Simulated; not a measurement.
## Li started in the widest void in diamond Ge, 129 atoms, charge −1

All numbers come from an electronic-structure code (PAW, plane waves, no spin–orbit coupling) at the single k point (¼, ¼, ¼) without its symmetry partners. The atoms were relaxed with PBEsol in a fixed cell; other functionals are single points on those atoms unless said otherwise. The valence top and gap of the host come from its small cell on a dense mesh, with the band extrema sought between the mesh points, lined up by the mean potential, PBEsol gap 0.00 eV, r²SCAN gap 0.35 eV. The charge correction uses an assumed dielectric constant of 16.0.

Relaxed structure:

```yaml
crystal:
  lattice:
    - [0.00000, 11.35118, 11.35118]
    - [11.35118, 0.00000, 11.35118]
    - [11.35118, 11.35118, 0.00000]
  atoms:
    - { symbol: Ge, position: [0.99982, 0.99986, 0.99987] }
    - { symbol: Ge, position: [0.49931, 0.99957, 0.00116] }
    - { symbol: Ge, position: [0.99942, 0.49953, 0.00121] }
    - { symbol: Ge, position: [0.99985, 0.99994, 0.49968] }
    - { symbol: Ge, position: [0.24950, 0.24964, 0.25013] }
    - { symbol: Ge, position: [0.49939, 0.49954, 0.00138] }
    - { symbol: Ge, position: [0.49971, 0.00003, 0.49949] }
    - { symbol: Ge, position: [0.74998, 0.24972, 0.24983] }
    - { symbol: Ge, position: [0.99995, 0.49967, 0.49963] }
    - { symbol: Ge, position: [0.24959, 0.75011, 0.24974] }
    - { symbol: Ge, position: [0.24949, 0.24965, 0.74931] }
    - { symbol: Ge, position: [0.50181, 0.50197, 0.49371] }
    - { symbol: Ge, position: [0.74999, 0.75006, 0.24981] }
    - { symbol: Ge, position: [0.75060, 0.24958, 0.74955] }
    - { symbol: Ge, position: [0.24958, 0.75074, 0.74939] }
    - { symbol: Ge, position: [0.74996, 0.75011, 0.74963] }
    - { symbol: Ge, position: [0.06261, 0.06250, 0.06289] }
    - { symbol: Ge, position: [0.56310, 0.06243, 0.06294] }
    - { symbol: Ge, position: [0.06260, 0.56299, 0.06300] }
    - { symbol: Ge, position: [0.06260, 0.06257, 0.56276] }
    - { symbol: Ge, position: [0.31251, 0.31264, 0.31258] }
    - { symbol: Ge, position: [0.56302, 0.56280, 0.06294] }
    - { symbol: Ge, position: [0.56306, 0.06230, 0.56242] }
    - { symbol: Ge, position: [0.81289, 0.31247, 0.31258] }
    - { symbol: Ge, position: [0.06249, 0.56286, 0.56250] }
    - { symbol: Ge, position: [0.31250, 0.81287, 0.31248] }
    - { symbol: Ge, position: [0.31171, 0.31164, 0.81369] }
    - { symbol: Ge, position: [0.56358, 0.56358, 0.56216] }
    - { symbol: Ge, position: [0.81281, 0.81295, 0.31252] }
    - { symbol: Ge, position: [0.81275, 0.31246, 0.81310] }
    - { symbol: Ge, position: [0.31239, 0.81295, 0.81293] }
    - { symbol: Ge, position: [0.81268, 0.81258, 0.81293] }
    - { symbol: Ge, position: [0.99986, 0.99983, 0.24990] }
    - { symbol: Ge, position: [0.24951, 0.24963, 0.00086] }
    - { symbol: Ge, position: [0.49973, 0.99993, 0.24996] }
    - { symbol: Ge, position: [0.75006, 0.24974, 0.00009] }
    - { symbol: Ge, position: [0.99986, 0.49970, 0.25003] }
    - { symbol: Ge, position: [0.24968, 0.75013, 0.99996] }
    - { symbol: Ge, position: [0.99994, 0.99992, 0.74976] }
    - { symbol: Ge, position: [0.24950, 0.24961, 0.49964] }
    - { symbol: Ge, position: [0.49926, 0.49929, 0.24983] }
    - { symbol: Ge, position: [0.75007, 0.75010, 0.99993] }
    - { symbol: Ge, position: [0.49930, 0.99967, 0.74942] }
    - { symbol: Ge, position: [0.75077, 0.24967, 0.49961] }
    - { symbol: Ge, position: [0.99957, 0.49932, 0.74948] }
    - { symbol: Ge, position: [0.24960, 0.75089, 0.49952] }
    - { symbol: Ge, position: [0.50214, 0.50225, 0.75227] }
    - { symbol: Ge, position: [0.75010, 0.75013, 0.49955] }
    - { symbol: Ge, position: [0.06264, 0.06269, 0.31271] }
    - { symbol: Ge, position: [0.31250, 0.31260, 0.06321] }
    - { symbol: Ge, position: [0.56286, 0.06280, 0.31246] }
    - { symbol: Ge, position: [0.81289, 0.31269, 0.06280] }
    - { symbol: Ge, position: [0.06252, 0.56296, 0.31260] }
    - { symbol: Ge, position: [0.31269, 0.81283, 0.06273] }
    - { symbol: Ge, position: [0.06256, 0.06267, 0.81287] }
    - { symbol: Ge, position: [0.31241, 0.31243, 0.56237] }
    - { symbol: Ge, position: [0.56452, 0.56456, 0.30752] }
    - { symbol: Ge, position: [0.81291, 0.81278, 0.06283] }
    - { symbol: Ge, position: [0.56450, 0.05763, 0.81444] }
    - { symbol: Ge, position: [0.81309, 0.31262, 0.56265] }
    - { symbol: Ge, position: [0.05761, 0.56450, 0.81448] }
    - { symbol: Ge, position: [0.31249, 0.81330, 0.56251] }
    - { symbol: Ge, position: [0.56459, 0.56493, 0.81463] }
    - { symbol: Ge, position: [0.81286, 0.81283, 0.56258] }
    - { symbol: Ge, position: [0.99989, 0.24952, 0.00007] }
    - { symbol: Ge, position: [0.24960, 0.99987, 0.25004] }
    - { symbol: Ge, position: [0.49940, 0.24948, 0.00080] }
    - { symbol: Ge, position: [0.74989, 0.99997, 0.24987] }
    - { symbol: Ge, position: [0.99987, 0.74993, 0.00009] }
    - { symbol: Ge, position: [0.99999, 0.24953, 0.49969] }
    - { symbol: Ge, position: [0.24952, 0.49972, 0.24991] }
    - { symbol: Ge, position: [0.49976, 0.74989, 0.00022] }
    - { symbol: Ge, position: [0.24959, 0.00003, 0.74972] }
    - { symbol: Ge, position: [0.49935, 0.24937, 0.49959] }
    - { symbol: Ge, position: [0.75124, 0.49948, 0.24942] }
    - { symbol: Ge, position: [0.75125, 0.99944, 0.74953] }
    - { symbol: Ge, position: [0.99989, 0.74989, 0.49977] }
    - { symbol: Ge, position: [0.24383, 0.50176, 0.75180] }
    - { symbol: Ge, position: [0.49936, 0.75070, 0.49960] }
    - { symbol: Ge, position: [0.75137, 0.49949, 0.74941] }
    - { symbol: Ge, position: [0.06248, 0.31251, 0.06289] }
    - { symbol: Ge, position: [0.31271, 0.06265, 0.31262] }
    - { symbol: Ge, position: [0.56304, 0.31252, 0.06271] }
    - { symbol: Ge, position: [0.81287, 0.06270, 0.31260] }
    - { symbol: Ge, position: [0.06263, 0.81285, 0.06283] }
    - { symbol: Ge, position: [0.06246, 0.31257, 0.56266] }
    - { symbol: Ge, position: [0.31224, 0.56309, 0.31241] }
    - { symbol: Ge, position: [0.56307, 0.81273, 0.06253] }
    - { symbol: Ge, position: [0.31231, 0.06259, 0.81301] }
    - { symbol: Ge, position: [0.56363, 0.31175, 0.56156] }
    - { symbol: Ge, position: [0.81286, 0.56313, 0.31256] }
    - { symbol: Ge, position: [0.81293, 0.06256, 0.81315] }
    - { symbol: Ge, position: [0.06258, 0.81291, 0.56244] }
    - { symbol: Ge, position: [0.31203, 0.56359, 0.81347] }
    - { symbol: Ge, position: [0.56307, 0.81295, 0.56226] }
    - { symbol: Ge, position: [0.81266, 0.56303, 0.81301] }
    - { symbol: Ge, position: [0.24964, 0.99988, 0.00001] }
    - { symbol: Ge, position: [0.75005, 0.99977, 0.00009] }
    - { symbol: Ge, position: [0.99987, 0.24966, 0.24990] }
    - { symbol: Ge, position: [0.24963, 0.49947, 0.00061] }
    - { symbol: Ge, position: [0.24959, 0.00023, 0.49961] }
    - { symbol: Ge, position: [0.49961, 0.24981, 0.24979] }
    - { symbol: Ge, position: [0.75007, 0.49972, 0.00007] }
    - { symbol: Ge, position: [0.75008, 0.99987, 0.49963] }
    - { symbol: Ge, position: [0.99983, 0.74999, 0.24985] }
    - { symbol: Ge, position: [0.99981, 0.24968, 0.74974] }
    - { symbol: Ge, position: [0.24954, 0.49939, 0.49950] }
    - { symbol: Ge, position: [0.49951, 0.75131, 0.24934] }
    - { symbol: Ge, position: [0.50186, 0.24384, 0.75180] }
    - { symbol: Ge, position: [0.75068, 0.49949, 0.49959] }
    - { symbol: Ge, position: [0.99953, 0.75122, 0.74944] }
    - { symbol: Ge, position: [0.49941, 0.75169, 0.74930] }
    - { symbol: Ge, position: [0.31230, 0.06260, 0.06303] }
    - { symbol: Ge, position: [0.81281, 0.06268, 0.06286] }
    - { symbol: Ge, position: [0.06253, 0.31267, 0.31271] }
    - { symbol: Ge, position: [0.31236, 0.56309, 0.06283] }
    - { symbol: Ge, position: [0.31263, 0.06260, 0.56264] }
    - { symbol: Ge, position: [0.56294, 0.31230, 0.31253] }
    - { symbol: Ge, position: [0.81258, 0.56312, 0.06259] }
    - { symbol: Ge, position: [0.81283, 0.06262, 0.56253] }
    - { symbol: Ge, position: [0.06257, 0.81283, 0.31273] }
    - { symbol: Ge, position: [0.06241, 0.31232, 0.81308] }
    - { symbol: Ge, position: [0.31169, 0.56373, 0.56163] }
    - { symbol: Ge, position: [0.56304, 0.81292, 0.31260] }
    - { symbol: Ge, position: [0.56347, 0.31209, 0.81367] }
    - { symbol: Ge, position: [0.81288, 0.56310, 0.56237] }
    - { symbol: Ge, position: [0.06257, 0.81289, 0.81314] }
    - { symbol: Ge, position: [0.56290, 0.81276, 0.81316] }
    - { symbol: Li, position: [0.43744, 0.43718, 0.68698] }
```

Chemical potentials μ are those of reference phases of the elements at zero temperature by the same functional (the usual solids, diamond for C, grey Sn, and the molecules H2, N2, O2, F2, Cl2, Br2 and S8).

| functional | E(defect) − E(host) − Σ nμ + q·E_VBM (eV) | monopole (eV) | alignment (eV) | formation energy at E_F = VBM (eV) | moment (μB) | wall time, shared host |
| --- | --- | --- | --- | --- | --- | --- |
| PBEsol | -0.08 | 0.09 | -0.05 | -0.04 | 0.0 | 17 s on NVIDIA GB200 (relaxation) |

Question: Estimate the formation energy and moment that r²SCAN gives on these atoms.

Answer: 0.65 eV at E_F = VBM (0.61 eV before the monopole term 0.09 eV and the alignment -0.05 eV), moment 0.0 μB.

r²SCAN one-electron levels near the gap (the ten most localised at most), from the host's valence top, not corrected for the charge's images:

```tsv
level (eV)	spin	filling	atoms sharing it	element of the atom with most weight
-0.15	up	1.00	128.0	spread
-0.15	up	1.00	128.0	spread
-0.15	down	1.00	128.0	spread
-0.15	down	1.00	128.0	spread
0.40	up	1.00	127.9	spread
0.40	down	1.00	127.9	spread
```

The charge may sit partly in a band of the host, at the cell's one k point and not at the band edge; then the formation energy is too high and the charge correction doesn't apply as it stands.

One k point and a cell of this size can leave errors of several tenths of an eV in such numbers.

The extra charge doesn't make a lithium anion. The highest filled levels, one in each spin channel, spread over essentially the whole cell with no weight concentrated on Li, which suggests Li⁺ accompanied by two electrons in conduction-like host states. This fits lithium's known role as a shallow interstitial donor in germanium: its 2s level lies too high to hold an electron against the host's conduction band, and screening leaves the ion only a weak pull on the carriers. The zero moment then reflects two electrons paired in one delocalised orbital, not a closed shell on Li.

The relaxed geometry agrees, with Li still in the tetrahedral void and its four nearest Ge atoms pushed slightly outward, leaving the host network intact. The formation energy rises from -0.04 eV in PBEsol to 0.65 eV in r²SCAN, probably mostly because the wider gap makes both band electrons costlier relative to the valence top. Neither value measures an electron affinity of lithium in germanium, and without the neutral and positive states no donor level follows.
